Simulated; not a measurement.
All numbers below come from DFT PBE, scalar-relativistic, plane waves, PAW, and for the lanthanide a 4f-in-core norm-conserving potential. All cells share a 660 eV cutoff and Γ-centred k meshes spaced at most about 0.3 Å⁻¹ (about 0.25 or finer for metals, 2π included). No spin polarisation.

Each guess is relaxed in cell and atoms at zero pressure, on a coarse mesh first where it starts far from rest and then on a converged one. The steps can't lower the symmetry of the start, but it can rise. Energies are static (0 K, no zero-point motion).

This guess for NdC2 isn't its lowest structure:

```yaml
crystal:
  lattice:
    - [4.40591, 0.00000, 0.00000]
    - [-2.20296, 3.81563, 0.00000]
    - [0.00000, 0.00000, 3.69534]
  atoms:
    - { symbol: Nd, position: [0.00000, 0.00000, 0.00000] }
    - { symbol: C, position: [0.33333, 0.66667, 0.50000] }
    - { symbol: C, position: [0.66667, 0.33333, 0.50000] }
```

Question: What does it relax into?

Answer: P6/mmm at 20.7 Å³/atom → P6/mmm (AlB2 type) at 12.1 Å³/atom. Conventional cell: a = 3.271 Å, c = 3.908 Å. Around Nd lie 12 C at 2.72 Å; C is surrounded by 3 C at 1.89 Å and 6 Nd at 2.72 Å.

Space group P6/mmm (No. 191). a = 3.271 Å, b = 3.271 Å, c = 3.908 Å, α = 90.00°, β = 90.00°, γ = 120.00°
```csv
atom,site,symmetry,x,y,z
Nd,1a,6/mmm,0.0000,0.0000,0.0000
C,2d,-6m2,0.3333,0.6667,0.5000
```

Question: How far does this end lie above the lowest form of NdC2 relaxed in the same way, and what is that form?

Answer: It lies 1.09 eV/atom above the lowest of the 7 forms computed, a structure that the Crystallography Open Database (COD) lists, of the CaC2 type. Space group I4/mmm (No. 139), tetragonal, a = 3.841 Å, c = 6.458 Å. Nd has 2 C at 2.58 Å and 8 C at 2.79 Å; around C lie 1 C at 1.30 Å, 1 Nd at 2.58 Å and 4 Nd at 2.79 Å. That form has 15.9 Å³/atom and no gap on its mesh, nor has the guess's end. Counting C atoms around Nd (those within 1.25 times the shortest such distance or 1.15 times the sum of covalent radii, 1.27 where that leaves under three), the guess's end has Nd 12 and the lowest form has Nd 10. The lowest form holds C–C pairs (shortest 1.30 Å); in the guess's end the shortest C–C distance is 1.89 Å, near bonding range too.

In I4/mmm, P6/mmm an odd number of valence electrons (the lanthanide is held trivalent, its 4f shell in the core) allows no gap without spin; another valence of the lanthanide, a larger cell or a magnetic state could open one. Some candidate types were left out of the draw beforehand, so a known form may be missing.

The lanthanide is trivalent by construction, without f bands, f moments or other valences.
